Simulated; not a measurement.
Method: DFT PBE, scalar-relativistic, plane waves, PAW. Settings: cutoff 420 eV, Γ-centred meshes spaced at most about 0.3 Å⁻¹, and about 0.25 Å⁻¹ or finer for metals (2π included), Gaussian smearing. No spin polarisation.

These are static total energies at zero pressure.

Question: Order these relaxed structures of Hf₃F by energy, lowest first, with the energy over the lowest of them.
1.

Space group P4/mmm (No. 123). a = 3.092 Å, b = 3.092 Å, c = 7.989 Å, α = 90.00°, β = 90.00°, γ = 90.00°
```tsv
atom	site	symmetry	x	y	z
Hf	1b	4/mmm	0.0000	0.0000	0.5000
Hf	2h	4mm	0.5000	0.5000	0.7759
F	1a	4/mmm	0.0000	0.0000	0.0000
```

2.

Space group Fm-3m (No. 225). a = 6.836 Å, b = 6.836 Å, c = 6.836 Å, α = 90.00°, β = 90.00°, γ = 90.00°
```csv
atom,site,symmetry,x,y,z
Hf,8c,-43m,0.2500,0.7500,0.7500
Hf,4b,m-3m,0.5000,0.0000,0.0000
F,4a,m-3m,0.0000,0.0000,0.0000
```

Answer: 1 (0 meV/atom), 2 (721 meV/atom). Forms: cell 1 P4/mmm; cell 2 BiF3 (D0_3) type, Fm-3m. Counting Hf atoms around F (those within 1.25 times the shortest such distance or 1.15 times the sum of covalent radii, 1.27 where that leaves under three; a plus sign parts nearer from farther groups; the shortest distance is added where it exceeds 1.18 times the sum of covalent radii): cell 1 has F 8 from 2.8 Å; cell 2 has F 8+6 from 3.0 Å. Both come from invented guesses.

Spin–orbit coupling, which can matter for Hf, is left out. In P4/mmm, Fm-3m an odd number of electrons in the primitive cell allows no gap without spin; a larger cell or a magnetic state could open one. A magnetic state wasn't ruled out in cells without spin, among them P4/mmm, Fm-3m. Cells relaxed within their symmetry can be saddle points. Some types were kept out of the candidates beforehand, so the set may lack a known form.
